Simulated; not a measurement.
# NiS2: the cost of one run

Method: reference: DFT, r2SCAN, plane waves, PAW.

1 further run of the same task is left out (for a known fault of the program).

**1. The system as given**

It takes space group R3m (No. 160, trigonal). The conventional cell has a = 3.451 Å, b = 3.451 Å, c = 14.752 Å, α = 90.00°, β = 90.00°, γ = 120.00°. Ni (site symmetry 3m) has 6 S at 2.27 Å as nearest neighbours. S (site symmetry 3m) is surrounded by 1 S at 2.18 Å and 3 Ni at 2.27 Å.

Coordinates:

```
Ni S
1.0
     1.72553    0.99624    4.91730
    -1.72553    0.99624    4.91730
     0.00000   -1.99247    4.91730
Ni S
1 2
Direct
  0.99997 0.99997 0.99997
  0.40726 0.40726 0.40726
  0.25944 0.25944 0.25944
```

**2. Baseline**

Input file input.yaml:

```yaml
crystal:
  lattice:
    - [1.7255316935, 0.9962361877, 4.9172994827]
    - [-1.7255316935, 0.9962361877, 4.9172994827]
    - [0.0, -1.9924723755, 4.9172994827]
  atoms:
    - { symbol: Ni, position: [-3.14065e-05, -3.14065e-05, -3.14065e-05] }
    - { symbol: S, position: [0.407258717, 0.407258717, 0.407258717] }
    - { symbol: S, position: [0.2594393562, 0.2594393562, 0.2594393562] }
kpoints:
  mp_grid: { grid: [6, 6, 6] }
hamiltonian:
  xc: r2scan
scf:
  occupations: { method: fermi_dirac, width: 0.02 }
  n_extra_bands: 4
output:
  forces: true
  stress: true
  eigenvalues: true
  write_density: true
  write_potential: true
  elf: true
  volumetric_format: npy
```

Started as:

```bash
> dft run input.yaml --threads 4 --pin off --max-ram 3686MiB --backend cpu --events-out ev --progress --plain --runs-dir out
```

Q: Estimate wall time and peak memory on 4 threads of an x86-64 CPU, shared host.

About 12 s, with a peak of 0.51 GiB.
